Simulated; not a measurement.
All numbers below come from DFT PBE, scalar-relativistic, plane waves, PAW. Plane waves to 420 eV, a 12×12×12 mesh through Γ for the 4-atom cell and 0.10 eV Gaussian smearing; collinear spin.

Formation energies are uncorrected and refer to the elements' standard structures at the same level (F₂ as a molecule).

Question: Find a candidate trigonal metal made of F and Ta, with a formation energy near −2.42 eV/atom, about 18 Å³ per atom and a net moment near 0.5 μB per atom, in a cell of 4 atoms. Its symmetry should be R-3m (No. 166).

Answer: TaF₃, space group R-3m (No. 166). Ta has 6 F at 2.08 Å; F has 2 Ta at 2.08 Å.

```cif
data_structure
_symmetry_space_group_name_H-M 'R-3m:H'
_symmetry_Int_Tables_number 166
_cell_length_a 6.1577
_cell_length_b 6.1577
_cell_length_c 6.4944
_cell_angle_alpha 90.000
_cell_angle_beta 90.000
_cell_angle_gamma 120.000
_cell_volume 213.26
loop_
_atom_site_label
_atom_site_type_symbol
_atom_site_symmetry_multiplicity
_atom_site_Wyckoff_symbol
_atom_site_fract_x
_atom_site_fract_y
_atom_site_fract_z
_atom_site_occupancy
Ta1 Ta 3 b 0.00000 0.00000 0.50000 1
F1 F 9 e 0.66667 0.83333 0.33333 1
```

| Item | Value |
| --- | --- |
| Volume per atom | 17.77 Å³ |
| Density | 5.56 g/cm³ |
| Energy over the elements | −2.42 eV/atom |
| Gap on the 12×12×12 mesh of the 4-atom cell | 0 eV (a metal) |
| Net moment per atom | 0.50 μB |
| Moment by site | Ta 0.9 μB |

It was reached by relaxing an invented guess, and it needn't be the stable form of this composition. Other answers may fit too; this one was computed.

Spin–orbit coupling, which can matter for Ta, is left out. Another magnetic order may lie lower. A structure relaxed within its symmetry needn't be a true minimum. Site moments count only spheres around the atoms; the net moment includes the space between them.

Wall time of the runs with 4 atoms in the input, where recorded: PBE single point (3 runs), 3.3 to 15 s each; PBE cell relaxation (3 runs), 92 s to 11 min each. They ran on one thread of Intel Xeon 6975P-C (Granite Rapids). Launch command: `dft run input.yaml --threads 1 --pin off --max-ram 2560MiB --backend cpu --events-out ev --progress --plain --runs-dir out`. Each time covers all that its run computed. The hosts were shared, so the times are rough. The program was a development build.
